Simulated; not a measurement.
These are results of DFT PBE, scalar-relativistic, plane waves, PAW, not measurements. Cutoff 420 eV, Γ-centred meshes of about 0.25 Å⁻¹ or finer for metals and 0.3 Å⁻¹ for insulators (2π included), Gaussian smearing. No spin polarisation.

Temperature and zero-point effects are left out.

Two relaxed structures of W₅C:

1.

```xyz
6
Lattice="3.0134 0.0000 0.0000 -1.5067 2.6097 0.0000 0.0000 0.0000 11.1647" Properties=species:S:1:pos:R:3 pbc="T T T"
W     0.0000    1.7398    1.2301
W     1.5067    0.8699    9.9347
W     0.0000    0.0000    5.5824
W     0.0000    1.7398    7.6941
W     1.5067    0.8699    3.4706
C     0.0000    0.0000    0.0000
```

2.

```xyz
6
Lattice="-1.5709 1.5709 8.8289 1.5709 -1.5709 8.8289 1.5709 1.5709 -8.8289" Properties=species:S:1:pos:R:3 pbc="T T T"
W     0.0000    0.0000   10.8908
W     0.0000    0.0000    6.7670
W     0.0000    0.0000    0.0000
W     0.0000    0.0000   14.0707
W     0.0000    0.0000    3.5871
C     0.0000    0.0000    8.8289
```

Task: Which is lower in energy, and by how much?

Result: Cell 2 is lower, by 85 meV/atom. Cell 1 has space group P-3m1 (No. 164), 14.6 Å³/atom and no gap on its mesh; cell 2 has space group I4/mmm (No. 139), 14.5 Å³/atom and no gap. Even the lower one lies +0.16 eV/atom against the reference forms of the elements (uncorrected), so neither is stable at this level. In cell 1, W on a site of symmetry 3m has 3 C at 2.13 Å, 3 W at 2.84 Å and 9 W at 3.01 Å; around W on a site of symmetry -3m lie 6 W at 2.74 Å and 6 W at 3.01 Å; C is surrounded by 6 W at 2.13 Å; 1 more site not described. In cell 2, around W on a site of symmetry 4mm lie 1 C at 2.06 Å, 4 W at 2.69 Å and 9 W at 3.03–3.18 Å; around W on a site of symmetry 4/mmm lie 4 C at 2.22 Å and 12 W at 3.03–3.14 Å; C is surrounded by 2 W at 2.06 Å and 4 W at 2.22 Å; 1 more site not described. Both come from trial cells of a structure search.

These runs have no spin–orbit coupling, which can matter for W. Cells relaxed within their symmetry can be saddle points.

The lower energy of cell 2, by 85 meV/atom, probably reflects its metal framework more than its W–C bonding. Its tungsten keeps a bcc-like stacking, stretched along the long axis where carbon sits, whereas cell 1 is built from close-packed tungsten layers. A roughly half-filled 5d band favours bcc, because the bonding states are then well separated from the antibonding ones.

Carbon itself would seem better served in cell 1, with six equal contacts at 2.13 Å. In cell 2 its octahedron is compressed, with two W at 2.06 Å and four at 2.22 Å, as expected for the cramped octahedral site of a bcc metal. The nearly equal volumes suggest that overall packing density is not what separates the two.

The positive formation energy fits the very low solubility of carbon in solid tungsten. Because WC is a stable carbide, decomposition into tungsten and WC should be more favourable still than separation into the elements.

Wall times, where recorded: PBE cell relaxation (2 runs, 6 atoms), 1.8 to 4.3 min each on one thread; PBE phonon run, 32 min on 3 threads. They ran on Arm Neoverse V2. Launch command of the longest: `dft run input.yaml --threads 3 --pin off --max-ram 7680MiB --backend cpu --events-out ev --progress --plain --runs-dir out`. The times give a sense of scale, and aren't a controlled comparison. The hosts were shared, and the program was a development build.
